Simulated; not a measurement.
# ZnSiP2: a single-point run

The task is a single-point run on ZnSiP2. The structure is shown as the input types it. The cell is built on a prototype (ordering on zincblende) and needn't be the phase found in nature.

Method: density functional or hybrid calculation with the settings of its input, plane waves (as first typed).

2 further runs of the same task are left out: 2 that didn't finish.

## Step 1: The system as given

The structure is trigonal, space group R3m (No. 160). Conventional cell: a = 3.785 Å, b = 3.785 Å, c = 18.494 Å, α = 90.00°, β = 90.00°, γ = 120.00°. Zn (site symmetry 3m) has 4 P at 2.28 to 2.43 Å as nearest neighbours. Si (site symmetry 3m) has 4 P at 2.17 to 2.37 Å as nearest neighbours. P (site symmetry 3m) is surrounded by 1 Si at 2.17 Å and 3 Zn at 2.28 Å. P (site symmetry 3m) has 3 Si at 2.37 Å and 1 Zn at 2.43 Å as nearest neighbours.

As a file:

```
CELL_PARAMETERS angstrom
1.89249 1.09263 6.16474
-1.89249 1.09263 6.16474
0.00000 -2.18526 6.16474
ATOMIC_POSITIONS crystal
Zn 0.00673 0.00673 0.00673
Si 0.49240 0.49240 0.49240
P 0.37532 0.37532 0.37532
P 0.87556 0.87556 0.87556
```

## Step 2: Running it

input.yaml reads:

```yaml
crystal:
  lattice:
    - [1.8924948542, 1.0926324135, 6.1647375318]
    - [-1.8924948542, 1.0926324135, 6.1647375318]
    - [0.0, -2.1852648271, 6.1647375318]
  atoms:
    - { symbol: Zn, position: [1.006728524, 0.006728524, 0.006728524] }
    - { symbol: Si, position: [0.4923951392, 0.4923951392, 0.4923951392] }
    - { symbol: P, position: [0.3753199844, 0.3753199844, 0.3753199844] }
    - { symbol: P, position: [0.8755563525, 0.8755563525, 0.8755563525] }
kpoints:
  mp_grid: { grid: [4, 4, 4] }
hamiltonian:
  xc: hse06
scf:
  occupations: { method: fermi_dirac, width: 0.02 }
  n_extra_bands: 5
  n_bands: 12
output:
  forces: true
  stress: true
  eigenvalues: true
```

Started as:

```
dft run input.yaml --threads 4 --pin off --max-ram 3686MiB --backend cpu --events-out ev --progress --plain --runs-dir out
```

**Question.** How will this run end, and is anything wrong with its input?

Nothing was computed: the input was turned down at the start. Its message: «line 18 column 3: unknown field `n_bands`, expected one of max_iter, algorithm, n_extra_bands, self_checks, convergence, ...»

Look at the input: scf.n_bands is 12. A setting was typed under another program's name, or in the wrong section.

Remedy: delete scf.n_bands.
